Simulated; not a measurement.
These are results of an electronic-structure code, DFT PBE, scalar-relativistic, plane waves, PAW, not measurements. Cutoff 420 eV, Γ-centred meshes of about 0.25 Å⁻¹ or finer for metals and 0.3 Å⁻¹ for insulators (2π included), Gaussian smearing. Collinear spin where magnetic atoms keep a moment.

Temperature and zero-point effects are left out.

Compare these two cells of Yb3NbN4, each relaxed at this level.

A. (ferromagnetic moments up to 0.3 μB)

```yaml
crystal:
  lattice:
    - [3.32671, 0.00000, 0.00000]
    - [0.00000, 3.32671, 0.00000]
    - [0.00000, 0.00000, 9.36972]
  atoms:
    - { symbol: Yb, position: [0.50000, 0.50000, 0.75638] }
    - { symbol: Yb, position: [0.00000, 0.00000, 0.50000] }
    - { symbol: Yb, position: [0.50000, 0.50000, 0.24362] }
    - { symbol: Nb, position: [0.00000, 0.00000, 0.00000] }
    - { symbol: N, position: [0.00000, 0.00000, 0.22635] }
    - { symbol: N, position: [0.50000, 0.50000, 0.00000] }
    - { symbol: N, position: [0.00000, 0.00000, 0.77365] }
    - { symbol: N, position: [0.50000, 0.50000, 0.50000] }
```

B. (ferromagnetic moments up to 0.5 μB)

```yaml
crystal:
  lattice:
    - [3.35261, 0.00000, 0.00000]
    - [-1.67630, 2.90344, 0.00000]
    - [0.00000, 0.00000, 11.90490]
  atoms:
    - { symbol: Yb, position: [0.33333, 0.66667, 0.77244] }
    - { symbol: Yb, position: [0.66667, 0.33333, 0.22756] }
    - { symbol: Yb, position: [0.00000, 0.00000, 0.00000] }
    - { symbol: Nb, position: [0.00000, 0.00000, 0.50000] }
    - { symbol: N, position: [0.33333, 0.66667, 0.12544] }
    - { symbol: N, position: [0.66667, 0.33333, 0.87456] }
    - { symbol: N, position: [0.33333, 0.66667, 0.58330] }
    - { symbol: N, position: [0.66667, 0.33333, 0.41670] }
```

Task: Which is lower in energy, and by how much?

Result: A is lower, by 223 meV/atom. A has Yb and Nb ordered on rock salt sites, space group P4/mmm (No. 123), 13.0 Å³/atom and no gap on its mesh; B has space group P-3m1 (No. 164), 14.5 Å³/atom and no gap. Counting N atoms around Nb and Yb (those within 1.25 times the shortest such distance or 1.15 times the sum of covalent radii; a plus sign parts nearer from farther groups; a slash parts the counts of unlike sites), A has Yb 6, Nb 2+4 and B has Yb 4/6, Nb 6. The denser one is the lower, and pressure would at first widen the difference. In A, Yb on a site of symmetry 4mm has 6 N at 2.28–2.40 Å and 4 Nb at 3.28 Å; Nb has 2 N at 2.12 Å, 4 N at 2.35 Å and 8 Yb at 3.28 Å; N on a site of symmetry 4mm is surrounded by 1 Nb at 2.12 Å, 4 Yb at 2.36 Å and 1 Yb at 2.56 Å; 3 more sites not described. In B, Yb on a site of symmetry 3m has 4 N at 2.25–2.29 Å, 9 Yb at 3.33–3.35 Å and 3 Nb at 3.78 Å; around Nb lie 6 N at 2.17 Å, 6 Nb at 3.35 Å and 6 Yb at 3.78 Å; around N on its first site lie 3 Yb at 2.29 Å and 3 Yb at 2.44 Å; 2 more sites not described. Both come from trial cells of a structure search.

The 4f shell of Yb is treated without a Hubbard U. Another magnetic order may lie lower. Cells relaxed within their symmetry can be saddle points.

Cost: of two of the runs behind this (PBE cell relaxation; inputs of 8 atoms), the shorter took 7.7 min of wall time and the longer 11 min, on one thread of AMD EPYC 7R43 (Zen 3). Launch command: `dft run input.yaml --threads 1 --pin off --max-ram 2560MiB --backend cpu --events-out ev --progress --plain --runs-dir out`. The hosts were shared, so the times are rough. The program was a development build.
